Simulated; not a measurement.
# Ni, diamond: geometry optimisation

Method: DFT, PBE, plane waves (420 eV) with PAW, scalar-relativistic.

k-point mesh 11×11×11, Fermi-Dirac smearing 0.1 eV, no spin polarisation. Cell and atoms relax.

Starting structure:

```cif
data_structure
_symmetry_space_group_name_H-M 'P 1'
_symmetry_Int_Tables_number 1
_cell_length_a 3.4697
_cell_length_b 3.4697
_cell_length_c 3.4697
_cell_angle_alpha 60.000
_cell_angle_beta 60.000
_cell_angle_gamma 60.000
_cell_volume 29.54
loop_
_atom_site_label
_atom_site_type_symbol
_atom_site_fract_x
_atom_site_fract_y
_atom_site_fract_z
_atom_site_occupancy
Ni1 Ni 0.12500 0.12500 0.12500 1
Ni2 Ni 0.87500 0.87500 0.87500 1
```

Task: What cell does the relaxation end in?

Result: Fd-3m with a = 5.097 Å; 16.55 Å³ per atom against 14.77 at the start (12.1 %).

Task: How much energy does the relaxation gain?

Result: 67.9 meV per atom.

Spin polarisation is off here; a magnetic state may lie lower.

The PBE relaxation behind this (2 atoms in its input) took 27 s of wall time on one thread of Intel Xeon Platinum 8259CL (Skylake/Cascade Lake). The host was shared, and the program was a development build.
